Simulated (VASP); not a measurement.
Here is a VASP 6.6.1 calculation.

Contents of INCAR:

```
SYSTEM = TaC
ALGO     = Fast           ! electronic algorithm
DIPOL    = 0.5 0.5 0.360
EDIFF    = 1E-7           ! SCF threshold, eV
ENCUT    = 520            ! plane-wave cutoff, eV
GGA      = PE             ! functional
IDIPOL   = 3            
ISIF     = 2              ! what is computed and relaxed
ISMEAR   = 1              ! smearing method
IVDW     = 12             ! dispersion correction
LASPH    = .TRUE.         ! aspherical terms in the spheres
LCHARG   = .FALSE.        ! write CHGCAR
LDIPOL   = .TRUE.       
LREAL    = .FALSE.        ! projectors in reciprocal space
LWAVE    = .FALSE.        ! write WAVECAR
NBANDS   = 40             ! bands
NELM     = 100            ! most SCF steps
PREC     = Accurate       ! precision mode
SIGMA    = 0.1            ! smearing width, eV
```

KPOINTS

```
k-points
0
G
  10 10 1
  0 0 0
```

Contents of POSCAR:

```
TaC
1.0
    3.1646185137      0.0000000000      0.0000000000
    0.0000000000      3.1646185137      0.0000000000
    0.0000000000      0.0000000000     25.8578461265
Ta C
4 4
Direct
    0.0000000000      0.0000000000      0.2320378879
    0.5000000000      0.5000000000      0.3164455232
    0.0000000000      0.0000000000      0.4028829533
    0.5000000000      0.5000000000      0.4909162286
    0.5000000000      0.5000000000      0.2320378879
    0.0000000000      0.0000000000      0.3145144978
    0.5000000000      0.5000000000      0.4034780054
    0.0000000000      0.0000000000      0.4861306941
```

Potentials or basis: VASP PAW PBE potentials, release 64 (Ta_pv, C).

Launch:

```console
$ cat potpaw_PBE.64/Ta_pv/POTCAR potpaw_PBE.64/C/POTCAR > POTCAR
$ mpirun -np 1 vasp_std > vasp.out
```

Predict the band gap on the k mesh.

none (metal or under the smearing width).

What does it give for the dispersion energy per atom?

-0.332 eV.

Predict the largest force.

3.216 eV/Å.

Forces on the atoms (eV/Å):
```
Ta   0.000  0.000  1.606
Ta   0.000  0.000  0.492
Ta   0.000  0.000 -0.571
Ta   0.000  0.000 -3.216
C    0.000  0.000 -1.479
C    0.000  0.000 -0.138
C    0.000  0.000  1.057
C    0.000  0.000  2.249
```

Spin-orbit coupling is left out, which matters for the levels of Ta.

The PBE+D3(BJ) single point behind this (8 atoms in its input) took 5.5 min (wall time) on one MPI rank of AMD EPYC 9R45 (Zen 5). The host was shared with other jobs, which can slow a run.
